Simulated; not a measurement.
A set of 12 reactions (hydrogen abstraction), with CCSD(T)/CBS values in kJ/mol:

```csv
reaction,ΔE
`[F][AlH][O][SiH3]` + `[SiH3]`• → `[F][Al][O][SiH3]`• + SiH₄,-28.0
`I[SiH](I)I` + F• → `I[Si](I)I`• + H–F,-222.8
`[NH2][SnH2][Cl]` + `[SiH3]`• → `[NH2][SnH][Cl]`• + SiH₄,-77.7
`NBO` + Cl• → `N[B]O`• + HCl,21.0
`[NH2][SnH2][Cl]` + `F[C](F)F`• → `[NH2][SnH][Cl]`• + `FC(F)F`,-149.7
`I[SiH](I)I` + H• → `I[Si](I)I`• + H₂,-87.4
`C[SiH](O)Cl` + `[SiH3]`• → `[CH2][SiH](O)Cl`• + SiH₄,50.2
`[CH3][MgH]` + `[SiH3]`• → `[CH3][Mg]`• + SiH₄,-90.1
`[CH3][GeH3]` + `F[C](F)F`• → `[CH3][GeH2]`• + `FC(F)F`,-95.0
`[F][AlH][O][SiH3]` + `[OH]`• → `[F][Al][O][SiH3]`• + H₂O,-150.6
`C[SiH](O)Cl` + F• → `[CH2][SiH](O)Cl`• + H–F,-138.8
`C[SiH](O)Cl` + `[OH]`• → `[CH2][SiH](O)Cl`• + H₂O,-72.4
```

Calculated with an electronic-structure code (gas phase, PBE0-D4/def2-TZVP geometries, no zero-point term in ΔE). CCSD(T)/CBS is the MP2 limit (def2-TZVPP, def2-QZVPP) plus CCSD(T) − MP2 in def2-TZVPP, frozen cores. This one scheme is used for every species, atoms too. DFT in def2-TZVPP. B3LYP here is the variant with VWN-RPA as its local correlation; programs differ in this. Open shells (•) are unrestricted, without spin–orbit coupling. Spin–orbit coupling would lower the free atoms: a little for Cl, F. def2 core potentials past Kr. For Ge, I, Mg, Sn outer-core shells are correlated without core-valence functions, so the limit isn't a true one: a few kJ/mol of doubt a bond, and 10 to 20 or more in all where bonds break to atoms. Scalar relativity is left out up to krypton. Each species was taken in one conformer, which may not be the lowest.

(1) Give the mean, mean absolute and largest difference (level minus CCSD(T)/CBS, kJ/mol) for: PBE-D4, r2SCAN-D4, B2PLYP, PBE, B3LYP, HF/def2-TZVPP, MP2/def2-TZVPP, SCS-MP2/def2-TZVPP, CCSD/def2-TZVPP, CCSD(T)/def2-TZVPP, HF/def2-QZVPP, MP2/def2-QZVPP, HF/CBS(def2), MP2/CBS(def2). (An estimate is asked.)

The largest T1 diagnostic in the set is 0.017, for `[NH2][SnH][Cl]`• (customary mark 0.045).

CCSD(T)/CBS is a level of theory with its own doubt, and the functionals carry their triple-zeta basis error, so these figures describe this set and don't rank the functionals.

## Answers

(1) The calculation gave: 
| level | mean | mean absolute | largest |
| --- | --- | --- | --- |
| PBE-D4 | -9.9 | 13.1 | -33.5 |
| r2SCAN-D4 | -3.7 | 6.6 | -19.1 |
| B2PLYP | -0.9 | 5.4 | -11.3 |
| PBE | -10.1 | 13.1 | -34.2 |
| B3LYP | -3.3 | 8.3 | -24.0 |
| HF/def2-TZVPP | 32.6 | 39.4 | 113.0 |
| MP2/def2-TZVPP | -3.6 | 8.8 | -21.4 |
| SCS-MP2/def2-TZVPP | 1.8 | 5.6 | -15.2 |
| CCSD/def2-TZVPP | 6.4 | 8.4 | 21.3 |
| CCSD(T)/def2-TZVPP | 3.8 | 5.5 | 12.1 |
| HF/def2-QZVPP | 31.8 | 38.9 | 111.8 |
| MP2/def2-QZVPP | -6.1 | 10.9 | -27.3 |
| HF/CBS(def2) | 31.7 | 38.8 | 111.7 |
| MP2/CBS(def2) | -7.4 | 12.1 | -30.7 |

Wall times of runs on species here (2 to 9 atoms): PBE-D4/def2-TZVPP single point (23 runs), 0.1 to 4.6 s each on 2 to 4 threads; PBE0-D4/def2-TZVPP single point (23 runs), 0.05 to 8.5 s each on 2 to 4 threads; CCSD(T)/def2-QZVPP single point (12 runs), 0.15 to 44 s each on 2 to 4 threads, plus one NVIDIA H100 GPU for 3 of the runs; PBE0-D4/def2-TZVP relaxation (23 runs), 0.15 to 55 s each on 2 to 4 threads, plus one NVIDIA H100 GPU for one of the runs; CCSD(T)/def2-TZVPP single point (23 runs), 0.1 s to 1.9 min each on 2 to 4 threads, plus one NVIDIA H100 GPU for 3 of the runs; PBE0-D4/def2-TZVP vibrational analysis (22 runs), 0.15 s to 2.5 min each on 2 to 4 threads, plus one NVIDIA H100 GPU for one of the runs. They ran on various AMD EPYC, Arm Neoverse and Intel Xeon processors (where recorded). Some hosts and some GPUs were shared with other jobs. The program was a development build.
